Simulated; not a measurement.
# WO2: the cost of one run

Program: an electronic-structure code. Level of theory: DFT PBE, scalar-relativistic, plane waves, PAW. These are calculated values, not measurements.

40 further runs of the same task are left out: 40 set aside as unsound or not needed.

### Step 1. The starting structure

The structure is tetragonal, space group P4_2/mnm (No. 136). Conventional cell: a = 4.860 Å, b = 4.860 Å, c = 2.770 Å, α = 90.00°, β = 90.00°, γ = 90.00°. Around W (site symmetry mmm) lie 6 O at 1.95 to 2.06 Å. O (site symmetry m2m) has 3 W at 1.95 to 2.06 Å as nearest neighbours.

Structure file:

```cif
data_structure
_symmetry_space_group_name_H-M 'P4_2/mnm'
_symmetry_Int_Tables_number 136
_cell_length_a 4.8600
_cell_length_b 4.8600
_cell_length_c 2.7700
_cell_angle_alpha 90.000
_cell_angle_beta 90.000
_cell_angle_gamma 90.000
_cell_volume 65.43
loop_
_atom_site_label
_atom_site_type_symbol
_atom_site_symmetry_multiplicity
_atom_site_Wyckoff_symbol
_atom_site_fract_x
_atom_site_fract_y
_atom_site_fract_z
_atom_site_occupancy
W1 W 2 a 0.00000 0.00000 0.00000 1
O1 O 4 f 0.30000 0.30000 0.00000 1
```

The structure comes from the Crystallography Open Database.

### Step 6. Plan of the scan

Atoms count from 1 in the order of the input.

The energy is mapped over a free internal coordinate and the cell.

First coordinate, shift of O3 along [1 1 0], its symmetry partners moved as symmetry demands (measured in the relaxed cell): 9 values from −0.238 Å. Second coordinate, c/a of the conventional cell at fixed volume: 9 values from 0.470 to 0.610.

Nothing else is relaxed (all other coordinates fixed). Energies count from the relaxed crystal. Points are written as (first, second).

(The set-up runs are not shown.)

### Step 7. Grid point (0.000 Å, 0.505)

input.yaml

```yaml
crystal:
  lattice:
    - [5.1107593398, 0.0, 0.0]
    - [0.0, 5.1107593398, 0.0]
    - [0.0, 0.0, 2.5814445425]
  atoms:
    - { symbol: W, position: [0.0, 0.0, 0.0] }
    - { symbol: W, position: [0.5, 0.5, 0.5] }
    - { symbol: O, position: [0.2804343479, 0.2804343479, 0.0] }
    - { symbol: O, position: [0.2195656521, 0.7804343479, 0.5] }
    - { symbol: O, position: [0.7195656521, 0.7195656521, 0.0] }
    - { symbol: O, position: [0.7804343479, 0.2195656521, 0.5] }
basis:
  ecutwfc: 520.0
kpoints:
  mp_grid: { grid: [8, 8, 14] }
hamiltonian:
  xc: pbe
  pseudopotentials: { kind: paw, paw: { folder: soft_1 } }
scf:
  occupations: { method: gaussian, width: 0.15 }
output:
  forces: true
  stress: true
  eigenvalues: true
  write_density: true
  write_potential: true
  elf: true
  volumetric_format: npy
```

Run with:

```console
$ dft run input.yaml --threads 4 --pin off --max-ram 8192MiB --backend cpu --events-out ev --progress --plain --runs-dir out
```

What time and memory should one allow on 4 threads of Arm Neoverse N1, shared host?

About 12 s, with a peak of 0.55 GiB.
